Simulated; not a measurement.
## Is this structure of Na₄Lu₂Cd stable?

Atoms and cell were relaxed at zero pressure (-25.9 % in volume from the start). The relaxed cell:

```xyz
7
Lattice="2.8180 4.8809 0.0000 -2.8180 4.8809 0.0000 -2.8180 1.6270 7.7820" Properties=species:S:1:pos:R:3 pbc="T T T"
Cd    0.0000    0.0000    0.0000
Na    0.0000    3.2539    2.2288
Na   -2.8180    8.1348    5.5532
Lu   -2.8180    4.8809    3.2485
Lu    0.0000    6.5079    4.5335
Na   -2.8180    4.8809    6.7166
Na    0.0000    6.5079    1.0654
```

Space group R-3m (No. 166); conventional cell a = 5.636 Å, b = 5.636 Å, c = 23.346 Å, α = 90.00°, β = 90.00°, γ = 120.00°.

All energies were calculated with an electronic-structure code (PBE; 420 eV; 6×6×6 Γ-centred mesh; fermi-dirac occupations of width 0.100 eV). Spin: none; no U, no spin-orbit coupling.

Task: What is its formation energy?

Result: 0.221 eV an atom at 0 K against the elements' lowest computed crystals and the free molecules of gases, with no empirical correction.

Task: Does it lie on the convex hull?

Result: Among the phases that we computed and relaxed alike, the lowest mixture with other formulas is 14 % Lu + 57 % Na + 29 % LuCd (shares of atoms). The cell lies 302 meV an atom above it, so it would gain by splitting into them.

The start was: a known structure type with other elements put in, at an estimated volume. An invented cell need not be a known compound.

Caveats: differences under 20 meV an atom lie within the error of meshes and cutoff; the relaxation keeps the start's symmetry, so a distorted cell may lie lower.

The run behind this (7 atoms in its input) took 15 min of wall time on 2 threads of Arm Neoverse N1, with a peak memory of 0.94 GiB. The command was `dft run input.yaml --threads 2 --pin off --max-ram 2560MiB --backend cpu --events-out ev --progress --plain --runs-dir out`. The host was shared with other jobs. The program was a development build.
